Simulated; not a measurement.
Rocksalt BaO: a single-point calculation in a PAW code (r2SCAN). The cell was relaxed with r2SCAN and then strained (epitaxial +3.0 % in the plane normal to [111], free normal strain -2.67 %), with the atoms relaxed again with r2SCAN; k points keep the names of the unstrained zone.

```yaml
crystal:
  lattice:
    - [-0.1047383347, 2.7503626295, 2.7503626295]
    - [2.7503626295, -0.1047383347, 2.7503626295]
    - [2.7503626295, 2.7503626295, -0.1047383347]
  atoms:
    - { symbol: Ba, position: [0.0, 0.0, 0.0] }
    - { symbol: O, position: [0.5, 0.5, 0.5] }
kpoints:
  mp_grid: { grid: [8, 8, 8] }
  band_path:
    path:
      - [0.0, 0.0, 0.0]
      - [0.5, 0.0, 0.5]
      - [0.625, 0.25, 0.625]
      - [0.375, 0.375, 0.75]
      - [0.5, 0.5, 0.5]
      - [0.5, 0.25, 0.75]
    npoints: 1
hamiltonian:
  xc: r2scan
scf:
  occupations: { method: fixed }
  n_extra_bands: 4
output:
  forces: true
  stress: true
  eigenvalues: true
```

The output follows, shortened, with numbered blanks.
```
Pseudopotential: Ba, paw, valence charge 10, recommended cutoff 500 eV (meta_gga)
Pseudopotential: O, paw, valence charge 6, recommended cutoff 500 eV (meta_gga)
Functional definition: r2SCAN
  parameter k0 = 0.174
  parameter k1 = 0.065
  parameter a1 = 4.9479
  exchange = r2scan_x(k0 = k0, k1 = k1, a1 = a1)
  correlation = r2scan_c
Crystal: 2 atoms, lattice volume = 43.986 Å³
Basis set: ecut = 500 eV, 1133 PW (Γ)
Bands: 12, of which v1, the nominal top of the filled ones, is band 8 counted from 1 (7 counted from 0)
Symmetry: 12 space group operations
Space group: R-3m (ITA 166)
k-points: 65 of 512
SCF converged after 7 iterations
Free energy (F): -6535.932551 eV
Fermi energy:    7.881088 eV
--- Stress (GPa, compression-positive) ---
[1]
--- Band table (eV; the first three rows and the last of 65) ---
  k-point 0: bands = […, -2.9001, -2.9001, -2.8396, 7.5064, 7.5064, 7.5603, 11.9049, 12.8294, 12.8294, 13.5705]
  k-point 1: bands = […, -2.9285, -2.9081, -2.8664, 7.2332, 7.3347, 7.4115, 12.4488, 12.7858, 13.0668, 13.7606]
  k-point 2: bands = […, -3.0279, -2.9268, -2.8937, 6.6947, 6.9603, 7.0984, 12.6274, 13.7177, 13.9850, 14.4524]
  k-point 64: bands = […, -3.3224, -3.0551, -3.0551, 6.0354, 6.4225, 6.4225, 13.2667, 15.7291, 15.7291, 15.8716]
```

Q: Fill in the blanks. They hold the stress.

A:
```
[1]
       -2.394590       1.197315       1.197315
        1.197315      -2.394590       1.197315
        1.197315       1.197315      -2.394590
  P = ⅓ Tr σ = -2.3946 GPa (-23.946 kbar)
```

bands.tsv, columns around the gap (it counts bands from 0):
```tsv
# k_distance	band_3	band_4	band_5	band_6	band_7	band_8	band_9	band_10	band_11
# fermi_ev = 7.881088
# [0, 0, 0] at k_distance = 0.000000
# [0.5, 0, 0.5] at k_distance = 1.122109
# [0.625, 0.25, 0.625] at k_distance = 1.526382
# [0.375, 0.375, 0.75] at k_distance = 2.200203
# [0.5, 0.5, 0.5] at k_distance = 2.874023
# [0.5, 0.25, 0.75] at k_distance = 3.652083
# levels_relative_to = fermi_ev
0.000	-10.781	-10.721	-0.375	-0.375	-0.321	4.024	4.948	4.948	5.689
1.122	-11.345	-11.216	-0.177	-0.167	0.000	2.479	6.437	8.911	9.350
1.526	-11.212	-11.185	-0.862	-0.725	-0.132	3.952	6.666	7.478	8.590
2.200	-11.212	-11.185	-0.862	-0.725	-0.132	3.952	6.666	7.478	8.590
2.874	-10.936	-10.936	-1.846	-1.459	-1.459	5.386	7.848	7.848	7.990
3.652	-11.634	-10.854	-1.211	-0.213	-0.167	4.857	5.028	7.294	9.841
```
In order the rows are Γ, X, U, K, L, W.

r2SCAN gives a direct gap of 2.48 eV at X. With the atoms held, the mean pressure is -2.39 GPa (compression positive).

The values are computed, spin-unpolarised, and not measurements.

Spin-orbit coupling is left out.

Timing: the r2SCAN single point behind this (2 atoms in its input) needed 9.9 s (wall time) on 2 threads (processor not recorded). The program was a development build.
